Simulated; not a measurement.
This Cu2O structure is the end of a relaxation. The cell was found from a structure generator's guess, not taken from experiment.

These are results of DFT PBE, scalar-relativistic, plane waves, PAW, not measurements. Cutoff 420 eV, Γ-centred mesh, Gaussian smearing, no spin polarisation.

```
Cu O
1.0
    -3.71039    3.71039    3.71039
     3.71039   -3.71039    3.71039
     3.71039    3.71039   -3.71039
Cu O
6 3
Direct
  0.50000 0.75000 0.25000
  0.50000 0.25000 0.75000
  0.25000 0.75000 0.50000
  0.75000 0.25000 0.50000
  0.25000 0.50000 0.75000
  0.75000 0.50000 0.25000
  0.50000 0.00000 0.50000
  0.50000 0.50000 0.00000
  0.00000 0.50000 0.50000
```

The zero of energy is the elements' standard structures at the same level (O₂ as a molecule); no fitted shifts are applied.

Task: Find its symmetry and describe it.

Result: Im-3m (No. 229). Conventional cell: a = 7.421 Å. Cu has 2 O at 1.86 Å and 4 Cu at 2.62 Å; O has 4 Cu at 1.86 Å.

Task: How far does it lie from the elements in energy?

Result: −0.180 eV/atom. A negative formation energy is needed for stability but isn't enough: competing phases decide.

Task: Is it a metal?

Result: No, the gap on the 6×6×6 mesh is 0.78 eV.

Task: From what recipe could a structure generator have reached it?

Result: One such recipe: 4-connected net, bridging atoms on its edges (Im-3m, No. 229). Other recipes can lead to the same cell.

The last run used a 6×6×6 mesh for its 9-atom cell and Gaussian smearing of 0.02 eV. Kohn–Sham gaps at this level usually fall short of measured ones. No Hubbard U is applied to the 3d shell of Cu. A structure relaxed within its symmetry needn't be a true minimum.

Wall times with 9 atoms in the input, where recorded: PBE single point, 34 s; PBE cell relaxation, 76 s. They ran on one thread of Arm Neoverse V1. Launch command: `dft run input.yaml --threads 1 --pin off --max-ram 2560MiB --backend cpu --events-out ev --progress --plain --runs-dir out`. This isn't a like-for-like benchmark. The hosts were shared with other jobs. The program was a development build.
